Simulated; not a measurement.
CuO: band structure with PBE+U

The system is CuO.

```xyz
4
Lattice="3.4221 0.0000 0.0000 0.0000 3.4221 0.0000 0.0000 0.0000 4.2605" Properties=species:S:1:pos:R:3 pbc="T T T"
Cu    0.0000    1.7110    0.0000
Cu    1.7110    0.0000    2.1302
O     0.0000    0.0000    1.0651
O     0.0000    0.0000    3.1953
```

Measurements of this composition are mostly on another form, of space group No. 15.

```yaml
Program: an electronic-structure code
Task: band structure
Functional: PBE
Potentials_or_basis: built-in PAW
Cutoff: "420 eV (not typed: the program's choice for these potentials)"
k_mesh: 8 × 8 × 6
Occupations: fermi-dirac, width 0.05 eV
Spin: no spin polarisation
Hubbard_terms: Cu d U = 8 eV
Path: "[[\"G\", \"X\", \"M\", \"G\", \"Z\", \"R\", \"A\", \"Z\"], [\"X\", \"R\"], [\"M\", \"A\"]]"
Points_for_each_segment_of_the_path: 14
Hubbard_projectors: ortho-atomic (the default)
Double_counting: fll (the default)
```

```
Pressure               : 2.2 GPa
Band gap on the k mesh : none (metal or under the smearing width)
```

Stress tensor (GPa, compression positive):
```
-5.46  0.00  0.00
 0.00 -5.46  0.00
 0.00  0.00 17.54
```

Levels at the corners of the path, in eV from the Fermi level:
| point | band 23 | band 24 | band 25 | band 26 | band 27 | band 28 |
| --- | --- | --- | --- | --- | --- | --- |
| Γ | -2.21 | 0.67 | 0.67 | 0.89 | 1.01 | 7.09 |
| X | -2.61 | -2.29 | 0.57 | 1.29 | 4.58 | 5.04 |
| M | -2.65 | -2.53 | -2.53 | 1.61 | 1.82 | 8.74 |
| Γ | -2.21 | 0.67 | 0.67 | 0.89 | 1.01 | 7.09 |
| Z | -1.95 | -1.95 | -0.12 | -0.12 | 2.95 | 2.95 |
| R | -3.00 | -2.76 | -0.95 | 0.34 | 4.76 | 5.99 |
| A | -2.32 | -2.32 | -1.39 | -1.39 | 4.63 | 4.63 |
| Z | -1.95 | -1.95 | -0.12 | -0.12 | 2.95 | 2.95 |
| X | -2.61 | -2.29 | 0.57 | 1.29 | 4.58 | 5.04 |
| R | -3.00 | -2.76 | -0.95 | 0.34 | 4.76 | 5.99 |
| M | -2.65 | -2.53 | -2.53 | 1.61 | 1.82 | 8.74 |
| A | -2.32 | -2.32 | -1.39 | -1.39 | 4.63 | 4.63 |

Eigenvalues of the final occupation matrices:
```tsv
site	spin	trace	eigenvalues
site 1	1	4.85	0.89 0.97 1.00 1.00 1.00
site 2	1	4.85	0.89 0.97 1.00 1.00 1.00
```

Wall time 10 s on 2 threads of Intel(R) Xeon(R) Platinum 8259CL CPU @ 2.50GHz (Skylake/Cascade Lake), with other jobs on the host, peak memory 0.5 GiB.

Caveat: the pressure holds a Pulay correction of +0.6 GPa for the finite cutoff; the run has no spin polarisation; U without spin polarisation on a metal has little footing.
